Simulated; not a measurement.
Method: DFT PBE, scalar-relativistic, plane waves, PAW. Settings: cutoff 420 eV, Γ-centred meshes spaced at most about 0.3 Å⁻¹, and about 0.25 Å⁻¹ or finer for metals (2π included), Gaussian smearing. No spin polarisation.

All energies are static (0 K, no zero-point motion).

Question: Which of these relaxed structures of As2S is the lowest in energy?
A. Space group P2_1 (No. 4), monoclinic, a = 3.871 Å, b = 8.352 Å, c = 5.096 Å, β = 110.2°. As on its first site has 1 S at 2.34 Å and 2 As at 2.55–2.58 Å; around As on its second site lie 1 S at 2.28 Å and 2 As at 2.55–2.58 Å; S is surrounded by 2 As at 2.28–2.34 Å.
B. Space group Fd-3m (No. 227), cubic, a = 7.729 Å. As is surrounded by 6 As at 2.73 Å and 6 S at 3.20 Å; S is surrounded by 12 As at 3.20 Å and 4 S at 3.35 Å (long against covalent radii, as for large ions).
C. Space group P6/mmm (No. 191), hexagonal, a = 4.506 Å, c = 3.200 Å. As has 3 As at 2.60 Å, 6 S at 3.05 Å and 2 As at 3.20 Å; S has 12 As at 3.05 Å and 2 S at 3.20 Å.
D. Space group P4/mmm (No. 123), tetragonal, a = 3.873 Å, c = 4.220 Å. Around As lie 4 As at 2.74 Å and 4 S at 2.86 Å; S has 8 As at 2.86 Å.
E. Space group P-3m1 (No. 164), trigonal, a = 3.787 Å, c = 4.729 Å. As is surrounded by 3 As at 2.61 Å and 3 S at 2.74 Å; S has 6 As at 2.74 Å.

Answer: A. The next of these, E, lies 93 meV/atom higher. Forms: A P2_1; E anti-cadmium iodide type, P-3m1; D P4/mmm; C P6/mmm; B Fd-3m. Counting S atoms around As (those within 1.25 times the shortest such distance or 1.15 times the sum of covalent radii; the shortest distance is added where it exceeds 1.18 times the sum of covalent radii): A has As 1; E has As 3 from 2.7 Å; D has As 4 from 2.9 Å; C has As 6 from 3.1 Å; B has As 6 from 3.2 Å. A holds As–As chains (shortest 2.55 Å); E holds As–As nets (shortest 2.61 Å); C holds As–As nets (shortest 2.60 Å) (bonds between like non-metal atoms; other contacts aren't counted). Origin: A, invented, then shaken at random and relaxed again; B, C, D and E, invented. Shaken at random and relaxed again, D falls into A, 0.36 eV/atom lower, so it is a saddle point or a shallow minimum. Even the lowest of the cells shown lies +0.07 eV/atom against the elements.

No dispersion correction is applied, so the spacing and binding between layers, chains or molecules are poorly described (P2_1), and this can change margins and order among such cells. Cells without such a test can be saddle points. Some candidate types were left out of the draw beforehand, so a known form may be missing.
